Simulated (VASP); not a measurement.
A run of VASP 6.6.1:

POSCAR

```
MoS2
1.0
    3.2341236235      0.0000000000      0.0000000000
   -1.6170618117      2.8008332169      0.0000000000
    0.0000000000      0.0000000000     25.9200000000
S Mo
2 1
Direct
    0.6666666667      0.3333333333      0.2976205182
    0.6666666667      0.3333333333      0.4161832195
    0.3333333333      0.6666666667      0.3569057718
```

INCAR.step1

```
PREC = Accurate
ENCUT = 520
ISMEAR = 0
SIGMA = 0.04
LREAL = F
LASPH = T
NELM = 100
LDIPOL = T
IDIPOL = 3
DIPOL = 0.5 0.5 0.357
NBANDS = 20
GGA = PE
ALGO = Normal
EDIFF = 1E-4
LWAVE = T
LCHARG = F
```

Contents of INCAR.step2:

```
PREC = Accurate
ENCUT = 520
EDIFF = 1E-6
ISMEAR = 0
SIGMA = 0.04
LREAL = F
LASPH = T
NELM = 100
ALGO = Normal
ISIF = 2
LWAVE = F
LCHARG = T
LDIPOL = T
IDIPOL = 3
DIPOL = 0.5 0.5 0.357
METAGGA = R2SCAN
LMIXTAU = T
LUSE_VDW = T
IVDW_NL = 2
BPARAM = 11.95
CPARAM = 0.0093
LELF = T
LVHAR = T
LVACPOTAV = T
NBANDS = 20
ISTART = 1
```

The input KPOINTS:

```
regular mesh
0
Gamma
  12 12 1
```

Potentials or basis: VASP PAW PBE potentials, release 64 (S, Mo_sv).

Launch:

```bash
$ cat potpaw_PBE.64/S/POTCAR potpaw_PBE.64/Mo_sv/POTCAR > POTCAR
$ cp INCAR.step1 INCAR
$ mpirun -np 1 vasp_std > vasp.out
$ cp INCAR.step2 INCAR
$ mpirun -np 1 vasp_std > vasp.out
```

Hardware: 1 thread of Intel(R) Xeon(R) Platinum 8488C (Sapphire Rapids) (shared host).

Task: How long does it take, and how much memory?

Result: Run time: 7.7 min on 1 thread of Intel(R) Xeon(R) Platinum 8488C (Sapphire Rapids), on a shared host, peak memory 0.8 GiB. Counts: scf iterations 20, k points 19.
